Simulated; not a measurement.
# A plane-wave run on AgBi₂F₁₁

The input, for the program (plane waves, PAW):

```yaml
crystal:
  lattice:
    - [5.278959, 0.01436, -0.060595]
    - [2.392116, 5.100405, -0.003551]
    - [0.074831, 2.348895, 8.700173]
  atoms:
    - { symbol: F, position: [0.320205, 0.252223, 0.222376] }
    - { symbol: F, position: [0.695821, 0.752326, 0.775191] }
    - { symbol: F, position: [0.140474, 0.769227, 0.297948] }
    - { symbol: F, position: [0.670965, 0.779481, 0.128174] }
    - { symbol: F, position: [0.310025, 0.236082, 0.877314] }
    - { symbol: F, position: [0.782589, 0.230804, 0.383482] }
    - { symbol: F, position: [0.236352, 0.781662, 0.625628] }
    - { symbol: Bi, position: [0.731922, 0.009469, 0.23217] }
    - { symbol: Bi, position: [0.277553, 0.985916, 0.764447] }
    - { symbol: F, position: [0.69175, 0.76749, 0.426384] }
    - { symbol: F, position: [0.317593, 0.224561, 0.56831] }
    - { symbol: F, position: [0.789045, 0.251678, 0.048978] }
    - { symbol: F, position: [0.209666, 0.754497, 0.955689] }
    - { symbol: Ag, position: [0.521965, 0.475494, 0.500901] }
kpoints:
  mp_grid: { grid: [4, 4, 2], shift: [0.5, 0.0, 0.0] }
magnetization:
  spin_polarized: false
scf:
  occupations: { method: fermi_dirac }
  lower_state_search: "off"
  max_iter: 200
hamiltonian:
  pseudopotentials: { kind: paw }
  xc: r2scan
total_charge: 1
basis:
  ecutwfc: 500
  fft_grid_basis: typed
output:
  forces: true
  stress: true
  eigenvalues: true
  populations: true
  elf: true
  write_potential: true
  volumetric_format: npy
  dos:
    e_range: [-12, 8]
    de: 0.05
    projected: { site_lists: { Ag: [Ag], Bi: [Bi], F: [F] } }
checkpoint:
  read: saved_state
```

The saved state is an earlier solution for the same cell, perhaps on another mesh. 

Excerpt of what it printed:

```
Pseudopotentials: kind: paw
Pseudopotential: F, paw, valence charge 7, recommended cutoff 500 eV (meta_gga), F.paw
Pseudopotential: Bi, paw, valence charge 15, recommended cutoff 500 eV (meta_gga), Bi.paw
Pseudopotential: Ag, paw, valence charge 19, recommended cutoff 500 eV (meta_gga), Ag.paw
Functional definition: r2SCAN
  exchange = r2scan_x(k0 = k0, k1 = k1, a1 = a1)
  correlation = r2scan_c
Crystal: 14 atoms, lattice volume = 233.678 Å³
Basis set: ecut = 500 eV, 5937 PW (Γ), exchange–correlation on 160×180×288 points (64 copies of the dense FFT grid, shifted against one another)
Bands: 77, of which v1, the nominal top of the filled ones, is band 63 counted from 1 (62 counted from 0)
Symmetry: 1 space group operations
Space group: P1 (ITA 1), of the structure as read, at distance tolerance 6.2e-5 Å
k-points: 16 of 32 (time reversal used)
Initial density: read from a saved state, or passed on in memory by an earlier SCF of this step, an earlier step, the calling program or the single point that the run made first
Functional: x = r2scan, c = r2scan; τ floored in thin density (d = 2e-4 eV/Å³)
Free energy (F): -41327.6715 eV
Harris-Foulkes:  -41327.6715 eV  (|F-HF|=2.24e-8)
Internal energy: -41327.5434 eV  (E = F + TS)
E sigma→0 (E₀):  -41327.6075 eV
Entropy (-TS):   -0.1281 eV (-9.147 meV/atom)
Fermi energy:    0.8208 eV
--- Per-component energies (eV) ---
  E_band       = -1534.0194
  E_kinetic    = 3382.7325
  E_local      = -15271.5499  (includes V_loc(G=0)·N_el)
  E_nonlocal   = 2032.7821
  E_hartree    = 5901.5095
  E_xc         = -1299.2938
  E_vxc        = -1808.6987  (∫ρ·V_xc dr)
  E_paw        = -27549.3993  (= ΣΔE_a)
  E_vpaw       = -1804.9917  (= ΣTr[D̂ρ^β])
  E_aug_tail   = 0.0109  (compensation charges beyond the density's cutoff)
  E_vtau       = 132.6748  (kinetic-family band-sum trace: ∫τ·v_τ [+ j·A + Jᵃ·Aᵃ] dr)
  E_ewald      = -8525.2318
  E_core_change = 0.8965  (= ΣΔE_core)
  E_smearing   = -0.1281  (= −TS)
  E_deformation_potential = 10.2926  (in the stress; not in F)
--- Forces (eV/Å), atoms counted from 1 ---
  atom   1  F      0.4519    -0.1855     0.1922
  atom   2  F     -0.7741     0.6772    -0.0684
  atom   3  F      0.4304    -0.0314     0.1860
  atom   4  F     -0.8121    -1.4914    -0.9581
  atom   5  F     -0.2705     0.0183    -0.4688
  atom   6  F      0.3106    -0.3487     0.0430
  atom   7  F     -0.8743    -1.3868    -1.2042
  atom   8  Bi     0.4533     2.0418    -1.2159
  atom   9  Bi     1.9351    -1.1533     3.9110
  atom  10  F     -0.7894    -0.7475     1.5134
  atom  11  F      0.0295     0.6204    -0.6429
  atom  12  F     -0.0532    -0.1496     0.3041
  atom  13  F      0.2024     0.5584    -1.2526
  atom  14  Ag    -0.2398     1.5781    -0.3388
--- Stress (GPa, compression-positive) ---
       -0.6932       1.8432       1.3275
        1.8432       0.9726       1.2566
        1.3275       1.2566       0.8340
  P = ⅓ Tr σ = 0.3711 GPa (3.711 kbar)
--- Löwdin populations: 14 sites ---
  site symbol       q [e]
     0      F      7.4385
     1      F      7.4870
     2      F      7.4907
     3      F      7.4473
     4      F      7.3751
     5      F      7.4596
     6      F      7.4427
     7     Bi     12.4308
     8     Bi     12.5535
     9      F      7.4882
    10      F      7.4535
    11      F      7.4314
    12      F      7.3511
    13     Ag     17.6492
  spilling = 0.0040 (of n_electrons = 125.0000)
```

Origin: a cell with a point defect, so it need not be a known compound. Caveats: many states at the Fermi level without spin polarisation, so a magnetic state may lie lower; the k mesh is coarse if the cell is a metal; atoms or cell far from equilibrium; charged cell with a uniform background.

Timing: the run behind this (14 atoms in its input) took 17 s on 2 threads (processor not recorded). The program was a development build.
